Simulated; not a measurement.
Method: DFT PBE, scalar-relativistic, plane waves, PAW. Settings of the last relaxation (3-atom cell): 420 eV, 12×12×1 k points, Gaussian smearing of 0.02 eV, no spin polarisation.

Formation energies are uncorrected and count from the elements' standard states at the same level.

**Question.** Suggest a trial structure for a two-dimensional wide-gap insulator that holds Be and 1 more element, with a gap near 9.3 eV, a formation energy near −2.91 eV/atom and about 2.0 Å² per atom, in a cell of 3 atoms.

**Answer.** BeF2, layer group p-3m1 (No. 72). The sheet is periodic along a and b; c holds vacuum. Be at height 0.90 Å has 6 F at 1.76 Å; F at height 0.00 Å has 3 Be at 1.76 Å.

```cif
data_structure
_symmetry_space_group_name_H-M 'P 1'
_symmetry_Int_Tables_number 1
_cell_length_a 2.6113
_cell_length_b 2.6113
_cell_length_c 27.6653
_cell_angle_alpha 90.000
_cell_angle_beta 90.000
_cell_angle_gamma 120.000
_cell_volume 163.37
loop_
_atom_site_label
_atom_site_type_symbol
_atom_site_fract_x
_atom_site_fract_y
_atom_site_fract_z
_atom_site_occupancy
Be1 Be 0.00000 0.00000 0.28917 1
F1 F 0.33333 0.66667 0.25647 1
F2 F 0.66667 0.33333 0.32187 1
```

- Area per atom: 1.97 Å²
- Thickness between the outermost nuclei: 1.81 Å
- Energy over the elements: −2.913 eV/atom
- Gap on the 12×12×1 mesh of the 3-atom cell: 9.30 eV

The cell was found from a structure generator's guess, not taken from experiment. Other answers may fit too; this one was computed.

Kohn–Sham gaps at this level usually fall short of measured ones. Symmetry constrained the relaxation, so the result can be a saddle point.

Wall time of the runs with 3 atoms in the input, where recorded: PBE single point, 2 s; PBE cell relaxation (2 runs), 15 to 18 s each. They ran on one thread of Intel Xeon Platinum 8259CL (Skylake/Cascade Lake). Launch command: `dft run input.yaml --threads 1 --pin off --max-ram 2048MiB --backend cpu --events-out ev --progress --plain --runs-dir out`. The times give a sense of scale, and aren't a controlled comparison. The hosts were shared with other jobs. The program was a development build.
